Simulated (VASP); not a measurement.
Write the native input for VASP 6.6.1 that does the following.

* Task: relaxation of cell and atoms
* Functional: PBE
* Potentials or basis: VASP PAW PBE potentials, release 64 (Mg, Se)
* Cutoff: 520 eV
* k mesh: 5 × 5 × 5
* Occupations: gaussian, width 0.15 eV
* Spin: no spin polarisation
* Further INCAR settings: PREC = Normal; ALGO = Fast; EDIFF = 0.0001; IBRION = 2; EDIFFG = -0.08; NSW = 24; ISIF = 3

The structure of MgSe lies in POSCAR:

```
MgSe
1.0
    0.0000000000      2.9373383000      2.9373383000
    2.9373383000      0.0000000000      2.9373383000
    2.9373383000      2.9373383000      0.0000000000
Mg Se
1 1
Direct
    0.0000000000      0.0000000000      0.0000000000
    0.2500000000      0.2500000000      0.2500000000
```

The cell was built by a generator and needn't be a form met in nature.

The input as run:

INCAR

```
SYSTEM = MgSe
  ALGO = Fast
  EDIFF = 1E-4
  EDIFFG = -0.08
  ENCUT = 520
  GGA = PE
  IBRION = 2
  ISIF = 3
  ISMEAR = 0
  LASPH = .TRUE.
  LCHARG = .FALSE.
  LREAL = .FALSE.
  LWAVE = .FALSE.
  NELM = 60
  NSW = 24
  PREC = Normal
  SIGMA = 0.15
```

KPOINTS

```
k-points
0
G
  5 5 5
  0 0 0
```

Potentials or basis: VASP PAW PBE potentials, release 64 (Mg, Se).

Launch:

```sh
$ cat potpaw_PBE.64/Mg/POTCAR potpaw_PBE.64/Se/POTCAR > POTCAR
$ mpirun -np 1 vasp_std > vasp.out
```

It gave:

* Relaxed volume: 27.10 Å³/atom
* Relaxed cell: a = 4.248 Å, b = 4.248 Å, c = 4.248 Å, α = 60.00°, β = 60.00°, γ = 60.00°
* Space group after relaxing (to 0.05 Å): F-43m (No. 216)
* Energy gained by relaxing: 14.2 meV/atom
* Ionic steps: 2
* Pressure after relaxing: -0.2 GPa
* Band gap on the k mesh: 2.51 eV, direct

Wall time 4.2 s on 1 thread of Intel(R) Xeon(R) Platinum 8488C (Sapphire Rapids), with other jobs on the host, peak memory 0.13 GiB.
